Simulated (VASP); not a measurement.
BAs: elastic constants with PBEsol

BAs:

```
CELL_PARAMETERS angstrom
0.00000 2.38394 2.38394
2.38394 0.00000 2.38394
2.38394 2.38394 0.00000
ATOMIC_POSITIONS crystal
B 0.00000 0.00000 0.00000
As 0.25000 0.25000 0.25000
```

| Property | Result |
| --- | --- |
| Program | VASP 6.6.1 |
| Task | elastic constants |
| Functional | PBEsol |
| Potentials or basis | VASP PAW PBE potentials, release 64 (B, As) |
| Cutoff | 600 eV |
| k mesh | 10 × 10 × 10 |
| Occupations | gaussian, width 0.01 eV |
| Spin | no spin polarisation |
| Dipole correction | no |
| Ions in elastic constants | relaxed |
| Further INCAR settings | ALGO = Normal; EDIFF = 1e-08; IBRION = 6; POTIM = 0.015; NSW = 1; ISIF = 3 |

```json
{"Elastic constants C11, C12, C44": "281, 76, 150 GPa", "Voigt bulk modulus": "144 GPa", "Highest phonon frequency at Γ, LO-TO splitting left out": "696 cm⁻¹"}
```

Phonon frequencies in cm⁻¹ (negative: imaginary):
| q point | frequencies |
| --- | --- |
| (0.000, 0.000, 0.000) | 0 0 0 696 696 696 |

Elastic tensor in Voigt notation (GPa, in the Cartesian axes of the cell as first typed):
```
281  76  76   0   0   0
 76 281  76   0   0   0
 76  76 281   0   0   0
  0   0   0 150   0   0
  0   0   0   0 150   0
  0   0   0   0   0 150
```

Clamped-ion elastic tensor (GPa):
```
281  76  76   0   0   0
 76 281  76   0   0   0
 76  76 281   0   0   0
  0   0   0 172   0   0
  0   0   0   0 172   0
  0   0   0   0   0 172
```

Wall time 7.9 min on 1 thread of Intel(R) Xeon(R) Platinum 8488C (Sapphire Rapids) (shared host), peak memory 0.29 GiB.

Pressure term: the cell is under a pressure of 0.87 GPa, the mean of the first three numbers on the first "in kB" line of OUTCAR. VASP's IBRION = 6 tables leave the pressure out of the nine constants of the upper-left block (C11, C12, …, C33). This is a convention, and it matters only for a stressed cell: the moduli and the test of stability need the slopes of stress against strain, which include it. So 0.87 GPa was added to those nine, and the others, such as C44, are unchanged. That makes C11 281 GPa in place of 280.

Caveat: the PAW data sets were made with another functional, which shifts forces and pressure a little.
